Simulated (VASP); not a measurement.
Crystal: TiBrF3.

```
Ti Br F
1.0
     4.05992    0.00000    0.00000
     0.00000    4.19089    0.00000
     0.00000    0.00000    4.41196
Ti Br F
1 1 3
Direct
  0.50000 0.50000 0.50000
  0.00000 0.00000 0.00000
  0.00000 0.50000 0.50000
  0.50000 0.50000 0.00000
  0.50000 0.00000 0.50000
```

The cell was built by a generator and needn't be a form met in nature.

- Program: VASP 6.6.1
- Task: relaxation of cell and atoms
- Functional: PBE
- Potentials or basis: VASP PAW PBE potentials, release 64 (Ti_sv, Br, F)
- Cutoff: 520 eV
- k mesh: 4 × 3 × 3
- Occupations: gaussian, width 0.15 eV
- Spin: no spin polarisation

At the start: pressure -7.4 GPa; volume 15.01 Å³/atom.

**Question.** How do energy, volume and symmetry change on relaxing?

**Answer.** Over 6 steps the energy falls by 49.0 meV/atom and the volume is 13.58 Å³/atom (-9.5 %); space group Pm-3m (No. 221, to 0.05 Å).

Step by step:
```
step  energy change (eV)  largest force (eV/Å)  pressure (GPa)  volume (Å³)
   1              0.0000                0.0000           -7.38        75.07
   2             -0.2030                0.0000            1.21        67.79
   3             -0.2032                0.0000            0.88        67.96
   4             -0.2357                0.0000            0.60        67.94
   5             -0.2451                0.0000            0.60        67.90
   6             -0.2452                0.0000            0.46        67.90
```

Final structure:
```xyz
5
Lattice="4.0928 0.0000 0.0000 0.0000 4.0644 0.0000 0.0000 0.0000 4.0819" Properties=species:S:1:pos:R:3 pbc="T T T"
Ti    2.0464    2.0322    2.0409
Br    0.0000    0.0000    0.0000
F     0.0000    2.0322    2.0409
F     2.0464    2.0322    0.0000
F     2.0464    0.0000    2.0409
```

Caveat: the k mesh is coarse (spacing up to 0.50 Å⁻¹), so the values aren't converged; the relaxation stopped at a loose force limit of 0.08 eV/Å, so its end isn't a converged minimum.

Timing: the PBE cell relaxation behind this (5 atoms in its input) took 39 s of wall time on one MPI rank of Intel Xeon Platinum 8559C (Emerald Rapids). The command was `mpirun -np 1 vasp_std > vasp.out`. The host was shared, so the time is rough.
